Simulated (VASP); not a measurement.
Runs of VASP 6.6.1 on CaBeBC. Symmetry: P3m1, No. 156, trigonal system. The conventional cell has a = 3.309 Å, b = 3.309 Å, c = 5.130 Å, α = 90.00°, β = 90.00°, γ = 120.00°. Ca (site symmetry 3m) has 3 C at 2.59 Å and 3 B at 2.73 Å as nearest neighbours. Be (site symmetry 3m) has 3 C at 1.99 Å and 3 B at 2.10 Å as nearest neighbours. B (site symmetry 3m) has 1 C at 1.43 Å as nearest neighbours. C (site symmetry 3m) is surrounded by 1 B at 1.43 Å. The cell was built by a generator and needn't be a form met in nature.

```tsv
level	potentials or basis	gap on the mesh (eV)	pressure (GPa)	relaxed volume (Å³/atom)
AM05	VASP PAW PBE potentials, release 64 (Ca_sv, Be, B, C)	none	0.0	(c)
PBE	VASP PAW PBE potentials, release 64 (Ca_sv, Be, B, C)	none	0.0	12.19
revPBE	VASP PAW PBE potentials, release 64 (Ca_sv, Be, B, C)	none	0.0	12.46
BLYP	VASP PAW PBE potentials, release 64 (Ca_sv, Be, B, C)	none	0.0	12.52
PW91	VASP PAW PBE potentials, release 64 (Ca_sv, Be, B, C)	none	0.0	(b)
PBEsol	VASP PAW PBE potentials, release 64 (Ca_sv, Be, B, C)	none	0.0	11.88
vdW-DF-cx	VASP PAW PBE potentials, release 64 (Ca_sv, Be, B, C)	none	0.0	12.04
LDA	VASP PAW LDA potentials, release 64 (Ca_sv, Be, B, C)	none	0.0	(a)
RPBE	VASP PAW PBE potentials, release 64 (Ca_sv, Be, B, C)	none	0.0	12.55
optB88-vdW	VASP PAW PBE potentials, release 64 (Ca_sv, Be, B, C)	none	0.0	12.11
```

Alike in all rows: task relaxation of cell and atoms; no spin polarisation; cell relaxed; k mesh 7 × 7 × 4; cutoff (eV) 600; smearing fermi-dirac 0.05 eV.

Task: Estimate the missing entries.

Result: (a) 11.50; (b) 12.18; (c) 11.90.

Caveats: the PAW data sets were made with another functional, which shifts forces and pressure a little (some runs).

A gap of «none» marks a metal or a gap under the smearing width.

Cost: 10 timed runs behind this (inputs of 4 atoms) needed 2.5 to 11 min of wall time each (median 4.6 min), on one MPI rank of Intel Xeon Platinum 8488C (Sapphire Rapids). Among them: PBE cell relaxation, 2.5 min; PBEsol cell relaxation, 3.5 min; revPBE cell relaxation, 4.5 min; LDA cell relaxation, 4.7 min; BLYP cell relaxation, 6.5 min; vdW-DF-cx cell relaxation, 11 min. Launch command: `mpirun -np 1 vasp_std > vasp.out`. This isn't a like-for-like benchmark. The hosts were shared with other jobs.
